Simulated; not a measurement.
Method: DFT PBE, scalar-relativistic, plane waves, PAW. All cells share a 420 eV cutoff and Γ-centred k meshes spaced about 0.3 Å⁻¹ or finer (0.25 for metals, 2π included). No spin polarisation.

All energies are static (0 K, no zero-point motion).

Compare these two cells of In3TeMo3, each relaxed at this level.

A.

```cif
data_structure
_symmetry_space_group_name_H-M 'R-3m:H'
_symmetry_Int_Tables_number 166
_cell_length_a 5.6175
_cell_length_b 5.6175
_cell_length_c 16.2004
_cell_angle_alpha 90.000
_cell_angle_beta 90.000
_cell_angle_gamma 120.000
_cell_volume 442.73
loop_
_atom_site_label
_atom_site_type_symbol
_atom_site_symmetry_multiplicity
_atom_site_Wyckoff_symbol
_atom_site_fract_x
_atom_site_fract_y
_atom_site_fract_z
_atom_site_occupancy
In1 In 6 c 0.33333 0.66667 0.97970 1
In2 In 3 a 0.00000 0.00000 0.00000 1
Te1 Te 3 b 0.66667 0.33333 0.83333 1
Mo1 Mo 9 d 0.16667 0.33333 0.83333 1
```

B.

```cif
data_structure
_symmetry_space_group_name_H-M 'R3m:H'
_symmetry_Int_Tables_number 160
_cell_length_a 8.2977
_cell_length_b 8.2977
_cell_length_c 7.0336
_cell_angle_alpha 90.000
_cell_angle_beta 90.000
_cell_angle_gamma 120.000
_cell_volume 419.39
loop_
_atom_site_label
_atom_site_type_symbol
_atom_site_symmetry_multiplicity
_atom_site_Wyckoff_symbol
_atom_site_fract_x
_atom_site_fract_y
_atom_site_fract_z
_atom_site_occupancy
In1 In 9 b 0.87323 0.12677 0.23593 1
Te1 Te 3 a 0.00000 0.00000 0.80468 1
Mo1 Mo 9 b 0.72640 0.86320 0.52551 1
```

Problem. Which would you expect to be lower, and how large is the difference?

Solution. B is lower, by 36 meV/atom. A has space group R-3m (No. 166), 21.1 Å³/atom and no gap on its mesh; B has space group R3m (No. 160), 20.0 Å³/atom and no gap. Counting In or Mo atoms around Te (for each partner element, those within 1.25 times its shortest distance or 1.15 times the sum of covalent radii, where it is the nearest in units of that sum or under 1.3; a plus sign parts groups by distance over the sum of covalent radii), A has Te 8 and B has Te 9+3. The denser one is the lower, and pressure would at first widen the difference. Even the lower one lies +0.45 eV/atom against the reference forms of the elements (uncorrected), so neither is stable at this level. In A, In on a site of symmetry 3m has 3 Mo at 2.87 Å, 1 Te at 3.03 Å and 6 In at 3.26–3.31 Å; Te has 6 Mo at 2.81 Å and 2 In at 3.03 Å; Mo has 2 Te at 2.81 Å, 4 Mo at 2.81 Å, 2 In at 2.87 Å and 2 In at 3.15 Å; 1 more site not described. In B, In is surrounded by 5 Mo at 2.78–2.92 Å, 1 Te at 3.05 Å, 2 In at 3.16 Å, 4 In at 3.50 Å and 1 Te at 3.54 Å; Te has 6 Mo at 2.78–2.85 Å, 3 In at 3.05 Å and 3 In at 3.54 Å; around Mo lie 2 Te at 2.78–2.85 Å, 5 In at 2.78–2.92 Å and 6 Mo at 3.41–3.43 Å. Both come from trial cells of a structure search, whose lowest cell (P6_3/m, 23.3 Å³/atom) lies 85 meV/atom below the lower of the two.

Spin–orbit coupling, which can matter for Te, is left out. A magnetic state wasn't ruled out in cells without spin, among them R3m. Trial moments fell under 0.15 μB along the way in R-3m; another start might hold them. Cells relaxed within their symmetry can be saddle points. Some candidate types were left out of the draw beforehand, so a known form may be missing.

Wall-clock times, where recorded: PBE single point (2 runs, 7 atoms), 25 to 83 s each on one thread; PBE cell relaxation (3 runs, 7 to 14 atoms), 75 s to 2.2 min each on 1 to 4 threads. They ran on Arm Neoverse V2. Launch command of the longest: `dft run input.yaml --threads 1 --pin off --max-ram 2560MiB --backend cpu --events-out ev --progress --plain --runs-dir out`. Each time covers all that its run computed. The hosts were shared with other jobs. The program was a development build.
